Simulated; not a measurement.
The calculation used DFT PBE, scalar-relativistic, plane waves, PAW. Settings: cutoff 420 eV, Γ-centred meshes spaced at most about 0.3 Å⁻¹, and about 0.25 Å⁻¹ or finer for metals (2π included), Gaussian smearing. No spin polarisation.

Temperature and zero-point effects are left out.

Two relaxed structures of Te2As:

A. Space group P-3m1 (No. 164), trigonal, a = 4.244 Å, c = 10.859 Å. Te on a site of symmetry 3m is surrounded by 3 As at 2.94 Å and 3 Te at 3.21 Å; around Te on a site of symmetry -3m lie 6 As at 3.00 Å; Te on a second site of symmetry -3m is surrounded by 6 Te at 3.21 Å; around As lie 6 Te at 2.94–3.00 Å.

B. Space group C2/m (No. 12), monoclinic, a = 6.914 Å, b = 3.767 Å, c = 6.751 Å, β = 91.3°. Te is surrounded by 3 As at 2.86–2.90 Å; As is surrounded by 6 Te at 2.86–2.90 Å.

Question: Which form is favoured at zero pressure, and by what margin per atom?

Answer: They are level within the accuracy (6 meV/atom apart, with A the lower in these runs). A has space group P-3m1 (No. 164), 28.2 Å³/atom and no gap on its mesh; B has space group C2/m (No. 12), 29.3 Å³/atom and no gap. Counting all near atoms (for each partner element, those within 1.25 times its shortest distance or 1.15 times the sum of covalent radii, where it is the nearest in units of that sum or under 1.3), A has Te 6, As 6 and B has Te 3, As 6. Even the lower one lies +0.08 eV/atom against the reference forms of the elements (uncorrected), so neither is stable at this level. Both come from invented guesses. The lowest form computed isn't among them: it has space group C2/m (No. 12), 30.4 Å³/atom and lies 32 meV/atom below the best shown.

For metals, differences of a few meV/atom aren't resolved. No dispersion correction is applied, so the spacing and binding between layers, chains or molecules are poorly described (C2/m), and this can change margins and order among such cells. Spin–orbit coupling, which can matter for Te, is left out. In C2/m an odd number of electrons in the primitive cell allows no gap without spin; a larger cell or a magnetic state could open one. Cells relaxed within their symmetry can be saddle points. Some candidate types were left out of the draw beforehand, so a known form may be missing.
